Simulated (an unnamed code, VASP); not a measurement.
ZnS2: VASP beside the unnamed code

```
Zn S
1.0
     5.46391    0.00000    0.00000
     0.00000    5.46391    0.00000
     0.00000    0.00000    4.11987
Zn S
2 4
Direct
  0.50000 0.50000 0.00000
  0.00000 0.00000 0.50000
  0.00000 0.50000 0.74848
  0.50000 0.00000 0.74848
  0.00000 0.50000 0.25152
  0.50000 0.00000 0.25152
```

Alike in both runs: task single point; functional PBE; k mesh 4 × 4 × 4; occupations gaussian, width 0.1 eV; no spin polarisation.

|  | VASP | unnamed code |
| --- | --- | --- |
| version | VASP 6.6.1 | unnamed code |
| potentials or method | VASP PAW PBE potentials, release 64 (Zn, S) | scalar-relativistic, plane waves, PAW |
| plane-wave cutoff (eV) | 520 | 420 |
| valence electrons in the cell | 48 | 48 |

The unnamed code gave:

```
gap on the k mesh at the Fermi level (eV)       : none
pressure (GPa)                                  : 3.8
largest component of the traceless stress (GPa) : 13.91
rms of the force components (eV/Å)              : 0.170
```

What did VASP give for the same quantities?

gap on the k mesh at the Fermi level (eV): none; pressure (GPa): 3.5; largest component of the traceless stress (GPa): 13.38; rms of the force components (eV/Å): 0.151.

Atom by atom the forces differ by 0.019 eV/Å (rms over components). A gap of «none» marks a metal or a gap that the smearing closes. The functional is the same, so the differences come from potentials, cutoffs and numerics.

Caveats: the k mesh is coarse (spacing up to 0.38 Å⁻¹), so the values aren't converged.

Run times:

|  | VASP | unnamed code |
| --- | --- | --- |
| wall time | not given | 4.8 s |
| run on | 1 core | 1 thread |
| processor | Intel Xeon Platinum 8488C (Sapphire Rapids) | Arm Neoverse V1 |
| launch command | `mpirun -np 1 vasp_std > vasp.out` | `dft run input.yaml --threads 1 --pin off --max-ram 2560MiB --backend cpu --events-out ev --progress --plain --runs-dir out` |

Each time is that of a single run on a shared host, so it is rough. A time includes anything else that the run computed. The unnamed code was a development build. These times show the scale of the cost.
